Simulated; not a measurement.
# Calculated 87Sr nuclear quadrupole resonance for Sr3SnO

Cell: an entry of the Crystallography Open Database (COD), its atoms then relaxed with PBE in this cell.

```
CELL_PARAMETERS angstrom
5.12000 0.00000 0.00000
0.00000 5.12000 0.00000
0.00000 0.00000 5.12000
ATOMIC_POSITIONS crystal
Sr 0.00000 0.50000 0.50000
Sr 0.50000 0.00000 0.50000
Sr 0.50000 0.50000 0.00000
Sn 0.00000 0.00000 0.00000
O 0.50000 0.50000 0.50000
```

Sites (sets of like atoms) are named by element and the number of their first atom in this list.

The numbers come from a DFT calculation (PBE, plane waves and PAW, with spin–orbit coupling, 420 eV cutoff, Γ-centred 9×9×9 k-points, Fermi–Dirac smearing 0.05 eV).

87Sr: I = 9/2, Q = 305.0 mb (year-2017 value). Static lattice, zero field.

(1) The simulated lines lie at 2.09, 4.19, 6.28, 8.37 MHz. What are |C_Q|, η and |V_zz| at Sr?

Answers

(1) For I = 9/2 and η = 0 the lines are |C_Q|/24 times 1, 2, 3 and 4; η shifts the lowest up most. Here |C_Q| = 50.2 MHz, η = 0.00 and |V_zz| = 6.81 × 10²¹ V/m². The calculation gives V_zz negative; the lines don't show the sign. The site has 2 O at 2.56 Å, angle 180°.

An axis of threefold or higher order runs through Sr, so V_zz lies along it and η is zero.

The run finds no gap above 0.1 eV (a metal, or nearly one), so the gradients can move by 10 % or more with the k-mesh.

The run behind this (5 atoms in its input) took 24 s of wall time on 4 threads of Intel Xeon Platinum 8259CL (Skylake/Cascade Lake), with a peak memory of 1.2 GiB. Launch command: `dft run input.yaml --threads 4 --pin off --max-ram 8192MiB --backend cpu --events-out ev --progress --plain --runs-dir out`. The host was shared, and the program was a development build.
